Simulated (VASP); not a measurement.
Crystal: ZnCdO2.

```xyz
4
Lattice="3.4251 0.0000 0.0000 -1.7125 2.9662 0.0000 0.0000 0.0000 5.5248" Properties=species:S:1:pos:R:3 pbc="T T T"
Cd    1.7125    0.9887    2.7657
Zn    0.0000    1.9775    0.0033
O     1.7125    0.9887    4.8603
O     0.0000    1.9775    2.0979
```

The cell comes from a database or a generator and needn't be the stable form of this composition.

| Item | Value |
| --- | --- |
| Program | VASP 6.6.1 |
| Task | relaxation of cell and atoms |
| Functional | PBEsol |
| Potentials or basis | VASP PAW PBE potentials, release 64 (Cd, Zn, O) |
| Cutoff | 600 eV |
| k mesh | 3 × 3 × 2 |
| Occupations | gaussian, width 0.02 eV |
| Spin | no spin polarisation |

At the start: pressure 2.9 GPa; volume 14.03 Å³/atom.

Question: How do energy, volume and symmetry change on relaxing?

Answer: Over 15 steps the energy falls by 81.1 meV/atom and the volume is 13.96 Å³/atom (-0.5 %); space group P3m1 (No. 156, to 0.05 Å).

Step by step:
| step | energy change (eV) | largest force (eV/Å) | pressure (GPa) | volume (Å³) |
| --- | --- | --- | --- | --- |
| 1 | 0.0000 | 2.0297 | 2.89 | 56.13 |
| 2 | -0.2462 | 0.7845 | -3.41 | 58.21 |
| 3 | -0.2546 | 0.4765 | -4.50 | 58.69 |
| 4 | -0.3010 | 0.4830 | 1.14 | 55.69 |
| 5 | -0.3047 | 0.3565 | -0.34 | 56.31 |
| 6 | -0.3156 | 0.2022 | 0.21 | 55.90 |
| 7 | -0.3167 | 0.2075 | 0.49 | 55.72 |
| 8 | -0.3198 | 0.1365 | -0.22 | 55.96 |
| 9 | -0.3200 | 0.1450 | -0.39 | 56.03 |
| 10 | -0.3224 | 0.0583 | -0.04 | 55.84 |
| 11 | -0.3230 | 0.1011 | 0.28 | 55.68 |
| 12 | -0.3242 | 0.0635 | 0.05 | 55.80 |
| 13 | -0.3242 | 0.0631 | 0.01 | 55.80 |
| 14 | -0.3241 | 0.0644 | 0.04 | 55.79 |
| 15 | -0.3243 | 0.0133 | -0.09 | 55.84 |

Final structure:
```cif
data_structure
_symmetry_space_group_name_H-M 'P 1'
_symmetry_Int_Tables_number 1
_cell_length_a 3.3881
_cell_length_b 3.3881
_cell_length_c 5.6173
_cell_angle_alpha 90.000
_cell_angle_beta 90.000
_cell_angle_gamma 120.000
_cell_volume 55.84
loop_
_atom_site_label
_atom_site_type_symbol
_atom_site_fract_x
_atom_site_fract_y
_atom_site_fract_z
_atom_site_occupancy
Cd1 Cd 0.66667 0.33333 0.51098 1
Zn1 Zn 0.33333 0.66667 0.00083 1
O1 O 0.66667 0.33333 0.90238 1
O2 O 0.33333 0.66667 0.34643 1
```

Caveat: the k mesh is coarse (spacing up to 0.71 Å⁻¹), so the values aren't converged; the PAW data sets were made with another functional, which shifts forces and pressure a little.

Run time: the PBEsol cell relaxation behind this (4 atoms in its input) took 1.7 min (wall time) on one MPI rank of Intel Xeon Platinum 8375C (Ice Lake). The command was `mpirun -np 1 vasp_std > vasp.out`. The host was shared with other jobs, which can slow a run.
